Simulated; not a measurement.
Relaxed sheet of Nb2S2N (a trial structure of the M2XT2 hcp type), cell area A = 8.488 Å²:

```yaml
crystal:
  lattice:
    - [3.13075, 0.00000, 0.00000]
    - [-1.56537, 2.71131, 0.00000]
    - [0.00000, 0.00000, 36.11224]
  periodic: [true, true, false]
  atoms:
    - { symbol: Nb, position: [0.33333, 0.66667, 0.50702] }
    - { symbol: Nb, position: [0.66667, 0.33333, 0.43449] }
    - { symbol: N, position: [0.00000, 0.00000, 0.47075] }
    - { symbol: S, position: [0.00000, 0.00000, 0.55289] }
    - { symbol: S, position: [0.00000, 0.00000, 0.38862] }
```

All numbers below come from an electronic-structure code, DFT PBE+D3(BJ), scalar-relativistic, plane waves, PAW. Settings: cutoff 420 eV, Γ-centred mesh 15×15×1 on the computed 5-atom cell, Gaussian smearing of 0.10 eV; no spin polarisation. The sheet is isolated along c (Coulomb cut-off).

Under biaxial strain, atoms relaxed, stress positive in compression; ΔE is the free energy at this smearing, of which the stress is the derivative:

```
strain (%)  σxx (N/m)  σyy (N/m)  ΔE (meV/cell) thickness (Å)
        -2      7.414      7.414          75.31          6.001
        +2     -6.027     -6.027          67.24          5.862
```

Q: Which in-plane elastic constants follow from the stresses?

A: With εxx = εyy = ε the tension along x is (C11 + C12)ε. The central difference gives C11 + C12 = (7.414 − (-6.027))/0.04 = 336.0 N/m and C22 + C12 = 336.0 N/m. The layer modulus for a change of area, (C11 + C22 + 2C12)/4, is 168.0 N/m.

Q: Do the energies agree?

A: The second difference [ΔE(−ε) + ΔE(+ε)]/(A·ε²) = (75.31 + 67.24) meV/(8.488 Å² × 0.0004) × 16.02 N/m per eV/Å² = 672.6 N/m should equal C11 + C22 + 2C12 = 672.0 N/m; they differ by 0.1 %, so the two routes agree. The stress in compression and in tension differ in size because of the third-order constants.

Q: The unstrained thickness between the outer atoms is 5.932 Å. How does it respond?

A: d ln t/dε = (5.862 − 6.001)/(5.932 × 0.04) = -0.59: the sheet thins as it is stretched, as its bonds turn towards the plane.

Spin polarisation was left out, and a magnetic state may lie lower.

Wall times with 5 atoms in the input, where recorded: PBE+D3(BJ) relaxation (5 runs), 33 to 52 s each; PBE+D3(BJ) cell relaxation, 62 s. They ran on one thread (processor not recorded). The times give a sense of scale, and aren't a controlled comparison. The program was a development build.
